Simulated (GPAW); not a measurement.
# CuO (P-6m2) in GPAW: relaxation of cell and atoms with revTPSS

Aim: the relaxation of cell and atoms of CuO with revTPSS.

All numbers are computed with GPAW 26.7.0; they aren't measurements. Logs are shortened: lines on timing, memory, paths and dates and some standing lists are left out, and cuts for length are marked. The log counts tension as positive stress, the text compression.

**1. The structure**

Symmetry: P-6m2, No. 187, hexagonal system. Conventional cell: a = 2.836 Å, b = 2.836 Å, c = 2.768 Å, α = 90.00°, β = 90.00°, γ = 120.00°. Cu (site symmetry -6m2) has 6 O at 2.14 Å as nearest neighbours. O (site symmetry -6m2) has 6 Cu at 2.14 Å as nearest neighbours.

Measurements of this composition are mostly on another form, of space group No. 15.

**2. Relaxation of cell and atoms, revTPSS**

run.py reads:

```python
from ase.filters import FrechetCellFilter
from ase.io import read, write
from ase.optimize import LBFGS
from gpaw import GPAW, PW

atoms = read('CuO.cif')

calc = GPAW(mode=PW(800),
            xc='MGGA_X_REVTPSS+MGGA_C_REVTPSS',
            kpts={'size': (8, 8, 7), 'gamma': True},
            occupations={'name': 'fermi-dirac', 'width': 0.05},
            nbands=19,
            convergence={'density': 1e-06, 'energy': 1e-06, 'eigenstates': 1e-10},
            eigensolver='davidson',
            maxiter=150,
            txt='gpaw.txt')
atoms.calc = calc
opt = LBFGS(FrechetCellFilter(atoms), trajectory='relax.traj', logfile='-')
done = opt.run(fmax=0.02, steps=100)
calc.write('gs.gpw')
write('result.traj', atoms)
print('Converged:', done)
print('Cell:', atoms.cell.cellpar().round(4))
print('Volume:', round(atoms.get_volume(), 4))
print(atoms.get_scaled_positions().round(5))
```

CuO.cif reads:

```cif
data_CuO
_cell_length_a 2.83632511
_cell_length_b 2.83632511
_cell_length_c 2.76811278
_cell_angle_alpha 90.00000000
_cell_angle_beta 90.00000000
_cell_angle_gamma 120.00000000
_space_group_name_H-M_alt 'P-6m2'
_space_group_name_Hall 'P -6 2'
_space_group_IT_number 187
loop_
_space_group_symop_operation_xyz
'x,y,z'
'-x+y,-x,-z'
'-y,x-y,z'
'x,y,-z'
'-x+y,-x,z'
'-y,x-y,-z'
'-y,-x,-z'
'x,x-y,z'
'-x+y,y,-z'
'-y,-x,z'
'x,x-y,-z'
'-x+y,y,z'
loop_
_atom_site_label
_atom_site_type_symbol
_atom_site_symmetry_multiplicity
_atom_site_Wyckoff_symbol
_atom_site_fract_x
_atom_site_fract_y
_atom_site_fract_z
_atom_site_occupancy
Cu1 Cu 1 a 0.0000000000 0.0000000000 0.0000000000 1
O1 O 1 f 0.6666666667 0.3333333333 0.5000000000 1
```

Potentials or basis: GPAW PAW data sets (gpaw-data 1.2.1), pw.

Launch:

```console
OMP_NUM_THREADS=1 python run.py
```

gpaw.txt:

```text
__  _  _
 | _ |_)|_||  |
 |__||  | ||/\| - 26.7.0

Input parameters:
  mode=PW(ecut=800.0),
  convergence={'density': 1e-06, 'energy': 1e-06, 'eigenstates': 1e-10},
  eigensolver=Davidson(niter=2),
  kpts=MonkhorstPack(size=(8, 8, 7), gamma=True),
  maxiter=150,
  nbands=19,
  occupations=Occupations(name='fermi-dirac', width=0.05),
  xc=XC(name='MGGA_X_REVTPSS+MGGA_C_REVTPSS')

Diagonalizing LCAO Hamiltonian
Converting LCAO to pw mode

           O

       Cu

Atoms  # Å, Bohr magnetons
|   | symbol |        x |        y |        z |    initial magnetic moments |
|---|--------|----------|----------|----------|-----------------------------|
| 0 |     Cu | 0.000000 | 0.000000 | 0.000000 | ( 0.0000,  0.0000,  0.0000) |
| 1 |      O | 1.418163 | 0.818777 | 1.384056 | ( 0.0000,  0.0000,  0.0000) |

Unit cell  # Å
| periodic |         x |        y |        z |  lengths |     angles |
|----------|-----------|----------|----------|----------|------------|
|      yes |  2.836325 | 0.000000 | 0.000000 | 2.836325 |  90.000000 |
|      yes | -1.418163 | 2.456330 | 0.000000 | 2.836325 |  90.000000 |
|      yes |  0.000000 | 0.000000 | 2.768113 | 2.768113 | 120.000000 |

Number of symmetries: 12
Symmetry operations  # r_c * U_cc + t_c -> r_c
|    | kind |            matrix            |
|----|------|------------------------------|
|  0 |  σ   |  1, 1, 0,  0,-1, 0,  0, 0, 1 |
|  1 |  C2  |  1, 1, 0,  0,-1, 0,  0, 0,-1 |
|  2 |  E   |  1, 0, 0,  0, 1, 0,  0, 0, 1 |
|  3 |  σ   |  1, 0, 0,  0, 1, 0,  0, 0,-1 |
|  4 |  C3  |  0, 1, 0, -1,-1, 0,  0, 0, 1 |
|  5 |  S3  |  0, 1, 0, -1,-1, 0,  0, 0,-1 |
|  6 |  σ   |  0,-1, 0, -1, 0, 0,  0, 0, 1 |
|  7 |  C2  |  0,-1, 0, -1, 0, 0,  0, 0,-1 |
[... 130 lines left out ...]
convergence criteria:
- Maximum integral of absolute [dens]ity change: 1e-06 electrons / valence electron
- Maximum [total energy] change in last 3 cyles: 1e-06 eV / valence electron
- Maximum integral of absolute [eigenst]ate change: 1e-10 eV^2 / valence electron
maximum number of iterations: 150

SCF iterations
|iter     | |      energy | eigst |  dens |
|---------|-|-------------|-------|-------|
|iter:   1| |  120.179577 | +3.33 |       |
|iter:   2| |   40.631384 | +1.60 | -0.52 |
|iter:   3| |  -10.736308 | +0.94 | -0.63 |
|iter:   4| |  -11.406936 | -0.63 | -0.70 |
|iter:   5| |   -6.336302 | -1.38 | -0.76 |
|iter:   6| |   -6.496616 | -3.09 | -1.08 |
|iter:   7| |   -5.778250 | -2.02 | -1.12 |
|iter:   8| |   -5.769320 | -2.90 | -1.47 |
|iter:   9| |   -5.725284 | -2.85 | -1.59 |
|iter:  10| |   -5.757993 | -3.30 | -1.95 |
|iter:  11| |   -5.744611 | -4.72 | -1.75 |
|iter:  12| |   -5.709425 | -3.29 | -1.80 |
|iter:  13| |   -5.712117 | -4.86 | -2.59 |
|iter:  14| |   -5.712448 | -4.85 | -2.66 |
|iter:  15| |   -5.712345 | -4.96 | -2.82 |
|iter:  16| |   -5.712351 | -6.72 | -3.85 |
|iter:  17| |   -5.712348c| -7.62 | -4.16 |
|iter:  18| |   -5.712348c| -9.09 | -4.93 |
|iter:  19| |   -5.712349c| -9.86 | -5.32 |
|iter:  20| |   -5.712349c|-11.03c| -6.26c|
[... 60 lines left out ...]
           O

       Cu

Atoms  # Å, Bohr magnetons
|   | symbol |        x |        y |        z |    initial magnetic moments |
|---|--------|----------|----------|----------|-----------------------------|
| 0 |     Cu | 0.000000 | 0.000000 | 0.000000 | ( 0.0000,  0.0000,  0.0000) |
| 1 |      O | 1.415955 | 0.817502 | 1.376891 | ( 0.0000,  0.0000,  0.0000) |

Unit cell  # Å
| periodic |         x |        y |        z |  lengths |     angles |
|----------|-----------|----------|----------|----------|------------|
|      yes |  2.831909 | 0.000000 | 0.000000 | 2.831909 |  90.000000 |
|      yes | -1.415955 | 2.452505 | 0.000000 | 2.831909 |  90.000000 |
|      yes |  0.000000 | 0.000000 | 2.753782 | 2.753782 | 120.000000 |

Number of symmetries: 12
Symmetry operations  # r_c * U_cc + t_c -> r_c
|    | kind |            matrix            |
|----|------|------------------------------|
|  0 |  σ   |  1, 1, 0,  0,-1, 0,  0, 0, 1 |
|  1 |  C2  |  1, 1, 0,  0,-1, 0,  0, 0,-1 |
|  2 |  E   |  1, 0, 0,  0, 1, 0,  0, 0, 1 |
|  3 |  σ   |  1, 0, 0,  0, 1, 0,  0, 0,-1 |
|  4 |  C3  |  0, 1, 0, -1,-1, 0,  0, 0, 1 |
|  5 |  S3  |  0, 1, 0, -1,-1, 0,  0, 0,-1 |
|  6 |  σ   |  0,-1, 0, -1, 0, 0,  0, 0, 1 |
|  7 |  C2  |  0,-1, 0, -1, 0, 0,  0, 0,-1 |
[... 130 lines left out ...]
convergence criteria:
- Maximum integral of absolute [dens]ity change: 1e-06 electrons / valence electron
- Maximum [total energy] change in last 3 cyles: 1e-06 eV / valence electron
- Maximum integral of absolute [eigenst]ate change: 1e-10 eV^2 / valence electron
maximum number of iterations: 150

SCF iterations
|iter     | |      energy | eigst |  dens |
|---------|-|-------------|-------|-------|
|iter:   1| |16738.164228 |       |       |
|iter:   2| |   -6.083508 | +0.01 | -0.64 |
|iter:   3| |   -6.108268 | -1.85 | -1.20 |
|iter:   4| |   -5.760453 | -2.47 | -1.31 |
|iter:   5| |   -5.719100 | -2.99 | -1.68 |
|iter:   6| |   -5.722562 | -4.22 | -2.16 |
|iter:   7| |   -5.721064 | -4.46 | -2.25 |
|iter:   8| |   -5.719783 | -4.33 | -2.45 |
|iter:   9| |   -5.720009 | -5.70 | -3.04 |
|iter:  10| |   -5.720028 | -6.83 | -3.00 |
|iter:  11| |   -5.719900 | -5.84 | -2.98 |
|iter:  12| |   -5.719896 | -5.91 | -3.29 |
|iter:  13| |   -5.719886c| -6.42 | -3.58 |
|iter:  14| |   -5.719886c| -7.57 | -4.38 |
|iter:  15| |   -5.719885c| -8.47 | -4.57 |
|iter:  16| |   -5.719885c| -9.39 | -5.24 |
|iter:  17| |   -5.719885c|-10.29c| -5.86 |
|iter:  18| |   -5.719885c|-11.13c| -6.02c|
[... 60 lines left out ...]
           O

       Cu

Atoms  # Å, Bohr magnetons
|   | symbol |         x |         y |        z |    initial magnetic moments |
|---|--------|-----------|-----------|----------|-----------------------------|
| 0 |     Cu | -0.000000 | -0.000000 | 0.000000 | ( 0.0000,  0.0000,  0.0000) |
| 1 |      O |  1.409160 |  0.813579 | 1.350655 | ( 0.0000,  0.0000,  0.0000) |

Unit cell  # Å
| periodic |         x |         y |        z |  lengths |     angles |
|----------|-----------|-----------|----------|----------|------------|
|      yes |  2.818320 | -0.000000 | 0.000000 | 2.818320 |  90.000000 |
|      yes | -1.409160 |  2.440737 | 0.000000 | 2.818320 |  90.000000 |
|      yes |  0.000000 |  0.000000 | 2.701311 | 2.701311 | 120.000000 |

Number of symmetries: 12
Symmetry operations  # r_c * U_cc + t_c -> r_c
|    | kind |            matrix            |
|----|------|------------------------------|
|  0 |  σ   |  1, 1, 0,  0,-1, 0,  0, 0, 1 |
|  1 |  C2  |  1, 1, 0,  0,-1, 0,  0, 0,-1 |
|  2 |  E   |  1, 0, 0,  0, 1, 0,  0, 0, 1 |
|  3 |  σ   |  1, 0, 0,  0, 1, 0,  0, 0,-1 |
|  4 |  C3  |  0, 1, 0, -1,-1, 0,  0, 0, 1 |
|  5 |  S3  |  0, 1, 0, -1,-1, 0,  0, 0,-1 |
|  6 |  σ   |  0,-1, 0, -1, 0, 0,  0, 0, 1 |
|  7 |  C2  |  0,-1, 0, -1, 0, 0,  0, 0,-1 |
|  8 |  σ   | -1, 0, 0,  1, 1, 0,  0, 0, 1 |
|  9 |  C2  | -1, 0, 0,  1, 1, 0,  0, 0,-1 |
| 10 |  C3  | -1,-1, 0,  1, 0, 0,  0, 0, 1 |
| 11 |  S3  | -1,-1, 0,  1, 0, 0,  0, 0,-1 |
[... 212 lines left out ...]
           O

       Cu

Atoms  # Å, Bohr magnetons
|   | symbol |         x |         y |        z |    initial magnetic moments |
|---|--------|-----------|-----------|----------|-----------------------------|
| 0 |     Cu | -0.000000 | -0.000000 | 0.000000 | ( 0.0000,  0.0000,  0.0000) |
| 1 |      O |  1.410394 |  0.814291 | 1.350603 | ( 0.0000,  0.0000,  0.0000) |

Unit cell  # Å
| periodic |         x |        y |        z |  lengths |     angles |
|----------|-----------|----------|----------|----------|------------|
|      yes |  2.820787 | 0.000000 | 0.000000 | 2.820787 |  90.000000 |
|      yes | -1.410394 | 2.442874 | 0.000000 | 2.820787 |  90.000000 |
|      yes |  0.000000 | 0.000000 | 2.701206 | 2.701206 | 120.000000 |

Number of symmetries: 12
Symmetry operations  # r_c * U_cc + t_c -> r_c
|    | kind |            matrix            |
|----|------|------------------------------|
|  0 |  σ   |  1, 1, 0,  0,-1, 0,  0, 0, 1 |
|  1 |  C2  |  1, 1, 0,  0,-1, 0,  0, 0,-1 |
|  2 |  E   |  1, 0, 0,  0, 1, 0,  0, 0, 1 |
|  3 |  σ   |  1, 0, 0,  0, 1, 0,  0, 0,-1 |
|  4 |  C3  |  0, 1, 0, -1,-1, 0,  0, 0, 1 |
|  5 |  S3  |  0, 1, 0, -1,-1, 0,  0, 0,-1 |
|  6 |  σ   |  0,-1, 0, -1, 0, 0,  0, 0, 1 |
|  7 |  C2  |  0,-1, 0, -1, 0, 0,  0, 0,-1 |
[... 203 lines left out ...]
Stress tensor  # eV/Ang^3
|         x |         y |        z |
|-----------|-----------|----------|
| -0.010743 | -0.000000 | 0.000000 |
| -0.000000 | -0.010743 | 0.000000 |
|  0.000000 |  0.000000 | 0.005500 |

Forces  # eV/Ang
|       x |        y |       z |
|---------|----------|---------|
| 0.00000 |  0.00000 | 0.00000 |  # Cu   0
| 0.00000 | -0.00000 | 0.00000 |  # O    1

Interpolating wave functions to new cell

           O

       Cu

Atoms  # Å, Bohr magnetons
|   | symbol |         x |        y |        z |    initial magnetic moments |
|---|--------|-----------|----------|----------|-----------------------------|
| 0 |     Cu | -0.000000 | 0.000000 | 0.000000 | ( 0.0000,  0.0000,  0.0000) |
| 1 |      O |  1.418348 | 0.818883 | 1.345205 | ( 0.0000,  0.0000,  0.0000) |

Unit cell  # Å
| periodic |         x |        y |        z |  lengths |     angles |
|----------|-----------|----------|----------|----------|------------|
|      yes |  2.836696 | 0.000000 | 0.000000 | 2.836696 |  90.000000 |
|      yes | -1.418348 | 2.456650 | 0.000000 | 2.836696 |  90.000000 |
|      yes |  0.000000 | 0.000000 | 2.690410 | 2.690410 | 120.000000 |

Number of symmetries: 12
Symmetry operations  # r_c * U_cc + t_c -> r_c
|    | kind |            matrix            |
|----|------|------------------------------|
|  0 |  σ   |  1, 1, 0,  0,-1, 0,  0, 0, 1 |
|  1 |  C2  |  1, 1, 0,  0,-1, 0,  0, 0,-1 |
|  2 |  E   |  1, 0, 0,  0, 1, 0,  0, 0, 1 |
|  3 |  σ   |  1, 0, 0,  0, 1, 0,  0, 0,-1 |
|  4 |  C3  |  0, 1, 0, -1,-1, 0,  0, 0, 1 |
|  5 |  S3  |  0, 1, 0, -1,-1, 0,  0, 0,-1 |
|  6 |  σ   |  0,-1, 0, -1, 0, 0,  0, 0, 1 |
|  7 |  C2  |  0,-1, 0, -1, 0, 0,  0, 0,-1 |
[... 201 lines left out ...]
Stress tensor  # eV/Ang^3
|         x |         y |        z |
|-----------|-----------|----------|
| -0.000009 |  0.000000 | 0.000000 |
|  0.000000 | -0.000009 | 0.000000 |
|  0.000000 |  0.000000 | 0.004827 |

Forces  # eV/Ang
|       x |        y |       z |
|---------|----------|---------|
| 0.00000 | -0.00000 | 0.00000 |  # Cu   0
| 0.00000 |  0.00000 | 0.00000 |  # O    1

Interpolating wave functions to new cell

           O

       Cu

Atoms  # Å, Bohr magnetons
|   | symbol |         x |        y |        z |    initial magnetic moments |
|---|--------|-----------|----------|----------|-----------------------------|
| 0 |     Cu | -0.000000 | 0.000000 | 0.000000 | ( 0.0000,  0.0000,  0.0000) |
| 1 |      O |  1.419563 | 0.819585 | 1.342708 | ( 0.0000,  0.0000,  0.0000) |

Unit cell  # Å
| periodic |         x |         y |        z |  lengths |     angles |
|----------|-----------|-----------|----------|----------|------------|
|      yes |  2.839127 | -0.000000 | 0.000000 | 2.839127 |  90.000000 |
|      yes | -1.419563 |  2.458756 | 0.000000 | 2.839127 |  90.000000 |
|      yes |  0.000000 |  0.000000 | 2.685415 | 2.685415 | 120.000000 |

Number of symmetries: 12
Symmetry operations  # r_c * U_cc + t_c -> r_c
|    | kind |            matrix            |
|----|------|------------------------------|
|  0 |  σ   |  1, 1, 0,  0,-1, 0,  0, 0, 1 |
|  1 |  C2  |  1, 1, 0,  0,-1, 0,  0, 0,-1 |
|  2 |  E   |  1, 0, 0,  0, 1, 0,  0, 0, 1 |
|  3 |  σ   |  1, 0, 0,  0, 1, 0,  0, 0,-1 |
|  4 |  C3  |  0, 1, 0, -1,-1, 0,  0, 0, 1 |
|  5 |  S3  |  0, 1, 0, -1,-1, 0,  0, 0,-1 |
|  6 |  σ   |  0,-1, 0, -1, 0, 0,  0, 0, 1 |
|  7 |  C2  |  0,-1, 0, -1, 0, 0,  0, 0,-1 |
|  8 |  σ   | -1, 0, 0,  1, 1, 0,  0, 0, 1 |
|  9 |  C2  | -1, 0, 0,  1, 1, 0,  0, 0,-1 |
| 10 |  C3  | -1,-1, 0,  1, 0, 0,  0, 0, 1 |
| 11 |  S3  | -1,-1, 0,  1, 0, 0,  0, 0,-1 |
[... 206 lines left out ...]
Forces  # eV/Ang
|        x |        y |       z |
|----------|----------|---------|
| -0.00000 | -0.00000 | 0.00000 |  # Cu   0
|  0.00000 |  0.00000 | 0.00000 |  # O    1

# Writing to gs.gpw (mode='')
```

Wall time 4.3 min (1 thread of Arm Neoverse V2, shared host); peak memory 0.56 GiB.

Results:

```yaml
Free_energy: -5.7462 eV
Relaxed_volume: 9.37 Å³/atom
Relaxed_cell: a = 2.839 Å, b = 2.839 Å, c = 2.685 Å, α = 90.00°, β = 90.00°, γ = 120.00°
Space_group_after_relaxing_to_0.05_Å: P-6m2 (No. 187)
Energy_gained_by_relaxing: 10.2 meV/atom
Ionic_steps: 6
Pressure_after_relaxing: -0.1 GPa
Band_gap_on_the_k_mesh: none (metal or under the smearing width)
```

Step by step:
| step | energy change (eV) | largest force (eV/Å) | pressure (GPa) | volume (Å³) |
| --- | --- | --- | --- | --- |
| 1 | 0.0000 | 0.0000 | -6.44 | 19.29 |
| 2 | -0.0075 | 0.0000 | -4.87 | 19.13 |
| 3 | -0.0176 | 0.0000 | 1.17 | 18.58 |
| 4 | -0.0181 | 0.0000 | 0.85 | 18.61 |
| 5 | -0.0203 | 0.0000 | -0.26 | 18.75 |
| 6 | -0.0204 | 0.0000 | -0.13 | 18.75 |

Final structure:
```
Cu O
1.0
     2.83913    0.00000    0.00000
    -1.41956    2.45876    0.00000
     0.00000    0.00000    2.68542
Cu O
1 1
Cartesian
  0.0000 0.0000 0.0000
  1.4196 0.8196 1.3427
```

Levels at points of the mesh, in eV from the Fermi level:
| k point | band 6 | band 7 | band 8 | band 9 | band 10 | band 11 | band 12 | band 13 |
| --- | --- | --- | --- | --- | --- | --- | --- | --- |
| (0.00, 0.00, 0.00) | -1.72 | -1.72 | -0.14 | -0.14 | 1.05 | 15.41 | 16.47 | 16.47 |
| (0.50, 0.50, 0.00) | -1.83 | -1.39 | -1.27 | 0.34 | 6.02 | 9.10 | 15.51 | 17.56 |

Caveat: with this Cu data set, volumes or pressures lay over 1.5 % or 2 GPa off other programs in two to four cells of ten; the real-space grid changes only in steps as the cell moves; the PAW data sets were made with another functional, which shifts forces and pressure a little; an odd number of electrons without spin polarisation forces a metal; a magnetic or distorted state may lie lower; the run has no spin polarisation; semilocal functionals often make such compounds metallic where correlation or magnetic order opens a gap, which also shifts bond lengths.
